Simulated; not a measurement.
Energy, volume and coordination in BF

Computed with DFT PBE, scalar-relativistic, plane waves, PAW. Settings: cutoff 420 eV, Γ-centred meshes spaced at most about 0.3 Å⁻¹, and about 0.25 Å⁻¹ or finer for metals (2π included), Gaussian smearing. No spin polarisation.

Temperature and zero-point effects are left out. Rows are sorted by volume; energies count from the lowest form computed. Coordination counts F atoms around B (those within 1.25 times the shortest such distance or 1.15 times the sum of covalent radii; a plus sign parts nearer from farther groups; a slash parts the counts of unlike sites). The table shows 6 of 9 forms computed.

```csv
row,form,source,atoms,coordination,V (Å³/atom),gap on mesh (eV),ΔE (meV/atom)
1,Cmcm,invented,4,B 2,11.1,1.52,?
2,P6_3mc,invented,4,B 1,11.2,0,826
3,Cmme,invented,4,B 1,12.1,0,0
4,Amm2,invented,8,B 1/1+1,12.6,0.63,280
5,Cmcm,invented,4,B 1,13.1,0,28
6,Cmcm,invented,4,B 1,15.7,0,92
```

The cell of row 1:

```
CELL_PARAMETERS angstrom
1.21741 -5.92843 0.00000
1.21741 5.92843 0.00000
0.00000 0.00000 3.08549
ATOMIC_POSITIONS crystal
B 0.53410 0.46590 0.25000
B 0.46590 0.53410 0.75000
F 0.11891 0.88109 0.25000
F 0.88109 0.11891 0.75000
```

**Question.** Estimate the missing energy, and say where the row ranks.

**Answer.** 172 meV/atom, which puts it above row 6 and below row 4. Counting F atoms around B, row 1 has B 2 and the lowest form (row 3) has B 1. Row 1 and the lowest form (row 3) both hold B–B chains.

An observed structure of this formula, if there is one, may be missing.

No dispersion correction is applied, so the spacing and binding between layers, chains or molecules are poorly described (Cmme, Cmcm at 13.1 Å³/atom, Cmcm at 15.7 Å³/atom, Cmcm at 11.1 Å³/atom, Amm2 and others), and this can change margins and order among such cells. Kohn–Sham gaps at this level usually fall short of measured ones. Cells relaxed within their symmetry can be saddle points. Some types were kept out of the candidates beforehand, so the set may lack a known form.

The densest form costs 172 meV/atom relative to the lowest, although it has the widest gap in the table. Its cell shows zigzag B–B chains linked through fluorine, with each F bridging two B atoms. Besides its two chain neighbours, each boron thus binds two fluorines, which completes its octet through dative F→B donation and accounts for the gap of 1.52 eV. The price is probably paid in the B–F bonds: a bridging fluorine binds each boron more weakly than a terminal one, which can also donate π density into boron's empty p orbital. That would favour the chain form with one F per B, even though its gap closes.

Fluorine count alone doesn't set the order, however. Row 2 also has one F per B, yet lies highest at 826 meV/atom, so the boron framework must matter too. Nor does the ranking show that any of these solids would persist, since boron monofluoride is prone to disproportionation into boron trifluoride and boron or boron-richer subfluorides, and those products are not compared here.
